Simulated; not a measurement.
# A strain series on MgTe (zincblende): xy shear, engineering strain (angle)

Zincblende MgTe, relaxed with r2SCAN in a plane-wave code, then strained (xy shear, engineering strain (angle); angles, axes as in the cell below) with the atoms relaxed again within the symmetry that is left. The symmetry is F-43m (No. 216, cubic); conventional cell a = 6.466 Å, 33.80 Å³ an atom. Around Mg lie 4 Te at 2.80 Å; around Te lie 4 Mg at 2.80 Å. Spin-unpolarised throughout. Whether this structure exists isn't addressed.

```yaml
crystal:
  lattice:
    - [0.00000, 3.23311, 3.23311]
    - [3.23311, 0.00000, 3.23311]
    - [3.23311, 3.23311, 0.00000]
  atoms:
    - { symbol: Mg, position: [0.00000, 0.00000, 0.00000] }
    - { symbol: Te, position: [0.25000, 0.25000, 0.25000] }
```

Gaps are the least over each mesh (PBE 8×8×8, r2SCAN 8×8×8, HSE06 6×6×6 when unstrained) and the special points, which keep their unstrained names; stress is the change from the unstrained cell, compression positive.

```tsv
strain (%)	gap, PBE (eV)	gap, r2SCAN (eV)	gap, HSE06 (eV)	edges, HSE06	xy stress, r2SCAN (GPa)	energy rise, r2SCAN (meV/atom)
-5.0	2.232	2.908	3.072	Γ	+0.97	5.1
-1.76	2.360	3.045	3.207	Γ	+0.34	0.6
-1.5	2.368	3.054	3.217	Γ	+0.29	0.5
0.0	2.416	3.104	3.267	Γ	0.00	0.0
```

Task: Estimate the row for a strain of +0.61 %.

Result:
```tsv
strain (%)	gap, PBE (eV)	gap, r2SCAN (eV)	gap, HSE06 (eV)	edges, HSE06	xy stress, r2SCAN (GPa)	energy rise, r2SCAN (meV/atom)
+0.61	2.397	3.085	3.247	Γ	-0.12	0.1
```

No spin-orbit coupling is included; it can move band edges with weight on the heavy atoms by tenths of an eV.

The meshes of the hybrids are coarse, so their gaps aren't converged to the digits shown.

Wall times with 2 atoms in the input: PBE single point (5 runs), 1.7 to 16 s each; r2SCAN single point (5 runs), 4.9 to 33 s each; HSE06 single point (5 runs), 54 s to 9 min each. They ran on 2 to 4 threads of Arm Neoverse V2 (where recorded). The times give a sense of scale, and aren't a controlled comparison. Some hosts were shared with other jobs. The program was a development build.
